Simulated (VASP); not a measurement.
# KMgH3 (Pm-3m) in VASP: a series of runs

Runs on KMgH3. Level: PBE. Tasks: single point, relaxation of cell and atoms.

All numbers are computed with VASP 6.6.1; they aren't measurements. Logs are shortened: lines on timing, memory, paths and dates and some standing lists are left out, and cuts for length are marked.

**1. The crystal as given**

Symmetry: Pm-3m, No. 221, cubic system. Conventional cell: a = 4.024 Å, b = 4.024 Å, c = 4.024 Å, α = 90.00°, β = 90.00°, γ = 90.00°. K (site symmetry m-3m) has 12 H at 2.85 Å as nearest neighbours. Around Mg (site symmetry m-3m) lie 6 H at 2.01 Å. H (site symmetry 4/mmm) is surrounded by 2 Mg at 2.01 Å.

The cell was built by a generator and needn't be a form met in nature.

**2. Single point, PBE**

INCAR reads:

```
SYSTEM = KMgH3
PREC = Accurate
ENCUT = 520
EDIFF = 1E-7
ISMEAR = 0
SIGMA = 0.02
LREAL = .False.
LASPH = .True.
NELM = 60
ALGO = Normal
ISIF = 2
LWAVE = .False.
LCHARG = .False.
GGA = PE
NBANDS = 15
```

KPOINTS reads:

```
regular mesh
0
Gamma
  8 8 8
  0 0 0
```

POSCAR reads:

```
KMgH3
1.0
    4.0239384083      0.0000000000      0.0000000000
    0.0000000000      4.0239384083      0.0000000000
    0.0000000000      0.0000000000      4.0239384083
K Mg H
1 1 3
Direct
    0.0000000000      0.0000000000      0.0000000000
    0.5000000000      0.5000000000      0.5000000000
    0.0000000000      0.5000000000      0.5000000000
    0.5000000000      0.0000000000      0.5000000000
    0.5000000000      0.5000000000      0.0000000000
```

Potentials or basis: VASP PAW PBE potentials, release 64 (K_sv, Mg, H).

Command:

```
$ cat potpaw_PBE.64/K_sv/POTCAR potpaw_PBE.64/Mg/POTCAR potpaw_PBE.64/H/POTCAR > POTCAR
$ mpirun -np 1 vasp_std > vasp.out
```

OUTCAR:

```text
SYSTEM = KMgH3
   PREC = Accurate
   ENCUT = 520
   EDIFF = 1E-7
   ISMEAR = 0
   LREAL = .False.
   LASPH = .True.
   NELM = 60
   ISIF = 2
   GGA = PE

 ion  position               nearest neighbor table
   1  0.000  0.000  0.000-   2 3.48   2 3.48   2 3.48   2 3.48   2 3.48   2 3.48   2 3.48   2 3.48

   2  0.500  0.500  0.500-   3 2.01   4 2.01   5 2.01   5 2.01   4 2.01   3 2.01   1 3.48   1 3.48
                             1 3.48   1 3.48   1 3.48   1 3.48   1 3.48   1 3.48
   3  0.000  0.500  0.500-   2 2.01   2 2.01
   4  0.500  0.000  0.500-   2 2.01   2 2.01
   5  0.500  0.500  0.000-   2 2.01   2 2.01

  LATTYP: Found a simple cubic cell.
 ALAT       =     4.0239384083

  Lattice vectors:

 A1 = (   4.0239384083,   0.0000000000,   0.0000000000)
 A2 = (   0.0000000000,   4.0239384083,   0.0000000000)
 A3 = (   0.0000000000,   0.0000000000,   4.0239384083)

Analysis of symmetry for initial positions (statically):
=====================================================================
 Subroutine PRICEL returns:
 Original cell was already a primitive cell.

 Routine SETGRP: Setting up the symmetry group for a
 simple cubic supercell.

 Subroutine GETGRP returns: Found 48 space group operations
 (whereof 48 operations were pure point group operations)
 out of a pool of 48 trial point group operations.

The static configuration has the point symmetry O_h .

Analysis of symmetry for dynamics (positions and initial velocities):
=====================================================================
 Subroutine PRICEL returns:
 Original cell was already a primitive cell.

 Routine SETGRP: Setting up the symmetry group for a
 simple cubic supercell.

 Subroutine GETGRP returns: Found 48 space group operations
 (whereof 48 operations were pure point group operations)
 out of a pool of 48 trial point group operations.

The dynamic configuration has the point symmetry O_h .

 Subroutine INISYM returns: Found 48 space group operations
 (whereof 48 operations are pure point group operations),
 and found     1 'primitive' translations

----------------------------------------------------------------------------------------

                                     Primitive cell

  volume of cell :      65.1559

  direct lattice vectors                    reciprocal lattice vectors
     4.023938408  0.000000000  0.000000000     0.248512750  0.000000000  0.000000000
     0.000000000  4.023938408  0.000000000     0.000000000  0.248512750  0.000000000
     0.000000000  0.000000000  4.023938408     0.000000000  0.000000000  0.248512750

  length of vectors
     4.023938408  4.023938408  4.023938408     0.248512750  0.248512750  0.248512750

  position of ions in fractional coordinates (direct lattice)
     0.000000000  0.000000000  0.000000000
     0.500000000  0.500000000  0.500000000
     0.000000000  0.500000000  0.500000000
     0.500000000  0.000000000  0.500000000
     0.500000000  0.500000000  0.000000000

  ion indices of the primitive-cell ions
   primitive index   ion index
                 1           1
                 2           2
                 3           3
                 4           4
                 5           5

----------------------------------------------------------------------------------------

 KPOINTS: regular mesh

Automatic generation of k-mesh.
 Grid dimensions read from file:
 generate k-points for:    8    8    8

 Generating k-lattice:

  Cartesian coordinates                     Fractional coordinates (reciprocal lattice)
     0.031064094  0.000000000  0.000000000     0.125000000  0.000000000  0.000000000
     0.000000000  0.031064094  0.000000000     0.000000000  0.125000000  0.000000000
     0.000000000  0.000000000  0.031064094     0.000000000  0.000000000  0.125000000

  Length of vectors
     0.031064094  0.031064094  0.031064094

  Shift w.r.t. Gamma in fractional coordinates (k-lattice)
     0.000000000  0.000000000  0.000000000

 Subroutine IBZKPT returns following result:
 ===========================================

 Found     35 irreducible k-points:

 Following reciprocal coordinates:
            Coordinates               Weight
  0.000000  0.000000  0.000000      1.000000
  0.125000  0.000000  0.000000      6.000000
  0.250000  0.000000  0.000000      6.000000
  0.375000  0.000000  0.000000      6.000000
  0.500000  0.000000  0.000000      3.000000
  0.125000  0.125000  0.000000     12.000000
[... 16 lines left out ...]
  0.375000  0.375000  0.125000     24.000000
  0.500000  0.375000  0.125000     24.000000
 [... further k-points ...]
   k-points           NKPTS =     35   k-points in BZ     NKDIM =     35   number of bands    NBANDS=     15
   number of dos      NEDOS =    301   number of ions     NIONS =      5
   total plane-waves  NPLWV =  27000
   dimension x,y,z NGX =    30 NGY =   30 NGZ =   30
   dimension x,y,z NGXF=    60 NGYF=   60 NGZF=   60
   ions per type =               1   1   3
[... 81 lines left out ...]
     11       7.9411      0.00000
     12       7.9411      0.00000
     13       8.8654      0.00000
     14       8.8654      0.00000
     15       8.8654      0.00000

 k-point     2 :       0.1250    0.0000    0.0000
  band No.  band energies     occupation
      1     -29.1684      2.00000
      2     -12.6654      2.00000
      3     -12.6253      2.00000
      4     -12.6253      2.00000
      5      -5.5298      2.00000
      6      -0.9319      2.00000
      7      -0.6310      2.00000
      8       5.5547      0.00000
      9       5.5547      0.00000
     10       5.6858      0.00000
     11       7.5185      0.00000
     12       8.0993      0.00000
     13       8.8553      0.00000
     14       8.8553      0.00000
     15       8.9282      0.00000

 k-point     3 :       0.2500    0.0000    0.0000
  band No.  band energies     occupation
      1     -29.1641      2.00000
      2     -12.7528      2.00000
      3     -12.6182      2.00000
      4     -12.6182      2.00000
      5      -5.1101      2.00000
      6      -1.5809      2.00000
      7      -0.4839      2.00000
      8       5.4052      0.00000
      9       5.4052      0.00000
     10       6.0523      0.00000
     11       6.6845      0.00000
     12       8.4866      0.00000
     13       8.9233      0.00000
     14       8.9233      0.00000
     15       9.0920      0.00000

 k-point     4 :       0.3750    0.0000    0.0000
  band No.  band energies     occupation
      1     -29.1598      2.00000
      2     -12.8371      2.00000
      3     -12.6110      2.00000
      4     -12.6110      2.00000
      5      -4.4981      2.00000
      6      -2.4146      2.00000
      7      -0.3208      2.00000
      8       5.2504      0.00000
      9       5.2504      0.00000
     10       5.9883      0.00000
     11       6.7672      0.00000
     12       8.8088      0.00000
     13       9.1366      0.00000
     14       9.1366      0.00000
     15       9.2773      0.00000
[... 307 lines left out ...]
 k-point    22 :       0.5000    0.2500    0.1250
  band No.  band energies     occupation
      1     -29.1508      2.00000
      2     -12.8332      2.00000
      3     -12.7064      2.00000
      4     -12.6263      2.00000
      5      -3.6368      2.00000
      6      -2.5402      2.00000
      7      -1.2068      2.00000
      8       4.6971      0.00000
      9       4.7960      0.00000
     10       6.1719      0.00000
     11       6.7406      0.00000
     12       7.9995      0.00000
     13       8.5122      0.00000
     14      10.1087      0.00000
     15      10.6635      0.00000

 k-point    23 :       0.3750    0.3750    0.1250
  band No.  band energies     occupation
      1     -29.1485      2.00000
      2     -12.7890      2.00000
      3     -12.7778      2.00000
      4     -12.6217      2.00000
      5      -3.5771      2.00000
      6      -2.0093      2.00000
      7      -1.7895      2.00000
      8       4.1144      0.00000
      9       4.8345      0.00000
     10       6.5642      0.00000
     11       6.8624      0.00000
     12       7.7014      0.00000
     13       8.9652      0.00000
     14       9.7376      0.00000
     15      10.2111      0.00000

 k-point    24 :       0.5000    0.3750    0.1250
  band No.  band energies     occupation
      1     -29.1469      2.00000
      2     -12.8123      2.00000
      3     -12.7755      2.00000
      4     -12.6182      2.00000
      5      -3.2802      2.00000
      6      -2.2877      2.00000
      7      -1.8124      2.00000
      8       3.9864      0.00000
      9       4.8296      0.00000
     10       6.4100      0.00000
     11       6.6959      0.00000
     12       8.2049      0.00000
     13       8.7310      0.00000
     14       9.9987      0.00000
     15      10.2445      0.00000

 [... further k-points ...]

------------------------ aborting loop because EDIFF is reached ----------------------------------------

  FORCE on cell =-STRESS in cart. coord.  units (eV):
  Direction    XX          YY          ZZ          XY          YZ          ZX
  --------------------------------------------------------------------------------------
  -------------------------------------------------------------------------------------
  Total       -0.0441491     -0.0441491     -0.0441491      0.0000000     -0.0000000     -0.0000000
  in kB       -1.0856220     -1.0856220     -1.0856220      0.0000000     -0.0000000     -0.0000000
  external PRESSURE =      -1.0856220 kB  Pullay stress =       0.0000000 kB

 VOLUME and BASIS-vectors are now :
 -----------------------------------------------------------------------------
  energy-cutoff  :      520.00
  volume of cell :       65.16
      direct lattice vectors                 reciprocal lattice vectors
     4.023938408  0.000000000  0.000000000     0.248512750  0.000000000  0.000000000
     0.000000000  4.023938408  0.000000000     0.000000000  0.248512750  0.000000000
     0.000000000  0.000000000  4.023938408     0.000000000  0.000000000  0.248512750

 POSITION                                       TOTAL-FORCE (eV/Angst)
 -----------------------------------------------------------------------------------
      0.00000      0.00000      0.00000         0.000000      0.000000      0.000000
      2.01197      2.01197      2.01197         0.000000      0.000000      0.000000
      0.00000      2.01197      2.01197         0.000000      0.000000      0.000000
      2.01197      0.00000      2.01197         0.000000      0.000000      0.000000
      2.01197      2.01197      0.00000         0.000000      0.000000      0.000000
 -----------------------------------------------------------------------------------
    total drift:                                0.000000      0.000000     -0.000000

  FREE ENERGIE OF THE ION-ELECTRON SYSTEM (eV)
  ---------------------------------------------------
  free  energy   TOTEN  =       -14.0023777844 eV

  energy  without entropy=      -14.0023777844  energy(sigma->0) =      -14.00237778
```

Run time: 15 s. Hardware: 1 thread of Intel Xeon Platinum 8559C (Emerald Rapids), shared host; peak memory 0.18 GiB.

What came out:

```
Free energy            : -14.0024 eV
Pressure               : -0.1 GPa
Band gap on the k mesh : 2.44 eV, indirect (least direct gap 4.50 eV)
```

A k mesh can miss the band edges. A hybrid or GW would open this gap; PBE tends to underestimate it.

**3. Relaxation of cell and atoms, PBE**

This run uses another cell than the first one, of 12.94 Å³/atom, 0.993 times its volume.

INCAR reads:

```
ALGO = Normal
EDIFF = 1E-6
EDIFFG = -0.01
ENCUT = 600
GGA = PE
IBRION = 2
ISIF = 3
ISMEAR = 0
LASPH = T
LCHARG = F
LREAL = F
LWAVE = F
NELM = 60
NSW = 100
PREC = Accurate
SIGMA = 0.02
```

KPOINTS reads:

```
k-points
0
Gamma
  8 8 8
```

POSCAR: that of step 2 with these lines changed.

```diff
@@ -2,5 +2,5 @@
 1.0
-    4.0239384083      0.0000000000      0.0000000000
-    0.0000000000      4.0239384083      0.0000000000
-    0.0000000000      0.0000000000      4.0239384083
+    4.0144792511      0.0000000000      0.0000000000
+    0.0000000000      4.0144792511      0.0000000000
+    0.0000000000      0.0000000000      4.0144792511
 K Mg H
```

Potentials or basis: VASP PAW PBE potentials, release 64 (K_sv, Mg, H).

Command:

```
$ cat potpaw_PBE.64/K_sv/POTCAR potpaw_PBE.64/Mg/POTCAR potpaw_PBE.64/H/POTCAR > POTCAR
$ mpirun -np 1 vasp_std > vasp.out
```

Run time: 28 s. Hardware: 1 thread of Intel Xeon Platinum 8559C (Emerald Rapids), shared host; peak memory 0.2 GiB.

The run converged. Its results:

* Free energy: -14.0035 eV
* Relaxed volume: 13.03 Å³/atom
* Relaxed cell: a = 4.024 Å, b = 4.024 Å, c = 4.024 Å, α = 90.00°, β = 90.00°, γ = 90.00°
* Space group after relaxing (to 0.05 Å): Pm-3m (No. 221)
* Energy gained by relaxing: 0.1 meV/atom
* Ionic steps: 4
* Pressure after relaxing: 0.0 GPa
* Band gap on the k mesh: 2.44 eV, indirect (least direct gap 4.50 eV)

The path:
| step | energy change (eV) | largest force (eV/Å) | pressure (GPa) | volume (Å³) |
| --- | --- | --- | --- | --- |
| 1 | 0.0000 | 0.0000 | 0.22 | 64.70 |
| 2 | -0.0002 | 0.0000 | 0.19 | 64.86 |
| 3 | -0.0001 | 0.0000 | -0.14 | 65.35 |
| 4 | -0.0003 | 0.0000 | -0.02 | 65.14 |

Final structure:
```
K Mg H
1.0
     4.02359    0.00000    0.00000
     0.00000    4.02359    0.00000
     0.00000    0.00000    4.02359
K Mg H
1 1 3
Direct
  0.00000 0.00000 0.00000
  0.50000 0.50000 0.50000
  0.00000 0.50000 0.50000
  0.50000 0.00000 0.50000
  0.50000 0.50000 0.00000
```

Levels at points of the mesh, in eV from the valence-band top:
```tsv
k point	band 5	band 6	band 7	band 8	band 9	band 10
(0.00, 0.00, 0.00)	-5.43	-0.44	-0.44	5.86	5.86	5.86
(0.50, 0.00, 0.00)	-3.79	-2.72	0.00	5.43	5.43	5.97
(0.50, 0.50, 0.00)	-2.86	-1.91	-1.91	3.71	6.25	6.96
(0.50, 0.50, 0.50)	-2.06	-2.06	-2.06	2.44	5.76	5.76
```

A k mesh can miss the band edges.

**4. Single point, PBE (cell and atoms relaxed tightly for response)**

INCAR reads:

```
PREC = Accurate ; ENCUT = 520
EDIFF = 1E-6 ; ISMEAR = 0
SIGMA = 0.01 ; LREAL = F
LASPH = T ; NELM = 100
ALGO = Normal ; ISIF = 2
LWAVE = F ; LCHARG = F
GGA = PE ; NBANDS = 15
```

KPOINTS reads:

```
Automatic mesh
0
Gamma
  8 8 8
```

POSCAR: that of step 3 with these lines changed.

```diff
@@ -2,5 +2,5 @@
 1.0
-    4.0144792511      0.0000000000      0.0000000000
-    0.0000000000      4.0144792511      0.0000000000
-    0.0000000000      0.0000000000      4.0144792511
+    4.0239384083      0.0000000000      0.0000000000
+    0.0000000000      4.0239384083      0.0000000000
+    0.0000000000      0.0000000000      4.0239384083
 K Mg H
```

Command:

```
$ cat potpaw_PBE.64/K_sv/POTCAR potpaw_PBE.64/Mg/POTCAR potpaw_PBE.64/H/POTCAR > POTCAR
$ mpirun -np 1 vasp_std > vasp.out
```

Run time: 16 s. Hardware: 1 thread of Intel Xeon Platinum 8559C (Emerald Rapids), shared host; peak memory 0.19 GiB.

It converged, with:

| Quantity | Value |
| --- | --- |
| Free energy | -14.0024 eV |
| Pressure | -0.1 GPa |
| Band gap on the k mesh | 2.44 eV, indirect (least direct gap 4.50 eV) |

Levels at points of the mesh, in eV from the valence-band top:
```
           k point  band 5  band 6  band 7  band 8  band 9  band 10
(0.00, 0.00, 0.00)   -5.43   -0.44   -0.44    5.86    5.86     5.86
(0.50, 0.00, 0.00)   -3.79   -2.72    0.00    5.43    5.43     5.97
(0.50, 0.50, 0.00)   -2.86   -1.91   -1.91    3.71    6.25     6.96
(0.50, 0.50, 0.50)   -2.06   -2.06   -2.06    2.44    5.76     5.76
```

A k mesh can miss the band edges.

**5. Relaxation of cell and atoms, PBE (cell and atoms relaxed tightly for response)**

INCAR reads:

```
SYSTEM = KMgH3
ALGO = Fast ; EDIFF = 1E-6
EDIFFG = -0.001 ; ENCUT = 600
GGA = PE ; IBRION = 2
ISIF = 3 ; ISMEAR = 0
LASPH = .TRUE. ; LCHARG = .FALSE.
LREAL = .FALSE. ; LWAVE = .FALSE.
NELM = 100 ; NSW = 80
PREC = Accurate ; SIGMA = 0.01
```

KPOINTS reads:

```
k-points
0
G
  8 8 8
  0 0 0
```

POSCAR is that of step 4.

Command:

```
$ cat potpaw_PBE.64/K_sv/POTCAR potpaw_PBE.64/Mg/POTCAR potpaw_PBE.64/H/POTCAR > POTCAR
$ mpirun -np 1 vasp_std > vasp.out
```

It took 25 s on 1 thread of Intel Xeon Platinum 8559C (Emerald Rapids), shared host; peak memory 0.2 GiB.

Results (log left out):

```yaml
Free_energy: -14.0036 eV
Relaxed_volume: 13.01 Å³/atom
Relaxed_cell: a = 4.022 Å, b = 4.022 Å, c = 4.022 Å, α = 90.00°, β = 90.00°, γ = 90.00°
Space_group_after_relaxing_to_0.05_Å: Pm-3m (No. 221)
Energy_gained_by_relaxing: 0.0 meV/atom
Ionic_steps: 3
Pressure_after_relaxing: 0.0 GPa
Band_gap_on_the_k_mesh: 2.44 eV, indirect (least direct gap 4.50 eV)
```

Final structure:
```cif
data_structure
_symmetry_space_group_name_H-M 'P 1'
_symmetry_Int_Tables_number 1
_cell_length_a 4.0220
_cell_length_b 4.0220
_cell_length_c 4.0220
_cell_angle_alpha 90.000
_cell_angle_beta 90.000
_cell_angle_gamma 90.000
_cell_volume 65.06
loop_
_atom_site_label
_atom_site_type_symbol
_atom_site_fract_x
_atom_site_fract_y
_atom_site_fract_z
_atom_site_occupancy
K1 K 0.00000 0.00000 0.00000 1
Mg1 Mg 0.50000 0.50000 0.50000 1
H1 H 0.00000 0.50000 0.50000 1
H2 H 0.50000 0.00000 0.50000 1
H3 H 0.50000 0.50000 0.00000 1
```

Levels at points of the mesh, in eV from the valence-band top:
```tsv
k point	band 3	band 4	band 5	band 6	band 7	band 8	band 9	band 10	band 11
(0.00, 0.00, 0.00)	-12.38	-12.38	-5.44	-0.44	-0.44	5.87	5.87	5.87	8.19
(0.50, 0.00, 0.00)	-12.36	-12.36	-3.79	-2.72	0.00	5.44	5.44	5.97	7.61
(0.50, 0.50, 0.00)	-12.56	-12.34	-2.86	-1.91	-1.91	3.71	6.26	6.96	6.96
(0.50, 0.50, 0.50)	-12.51	-12.51	-2.06	-2.06	-2.06	2.44	5.76	5.76	5.76
```

**6. Overview**

```tsv
task	cell	cutoff (eV)	smearing	gap on the mesh (eV)	pressure (GPa)	relaxed volume (Å³/atom)
single point	Pm-3m, 13.03 Å³/atom	520	gaussian 0.02 eV	2.44	-0.1	-
relaxation of cell and atoms	relaxed	600	gaussian 0.02 eV	2.44	0.0	13.03
single point	cell and atoms relaxed tightly for response	520	gaussian 0.01 eV	2.44	-0.1	-
relaxation of cell and atoms	relaxed from: cell and atoms relaxed tightly for response	600	gaussian 0.01 eV	2.44	0.0	13.01
```

Alike in all rows: level PBE; potentials or basis VASP PAW PBE potentials, release 64 (K_sv, Mg, H); no spin polarisation; k mesh 8 × 8 × 8.

Total energies depend on the potentials used, so only differences within one code and one set of settings carry meaning.
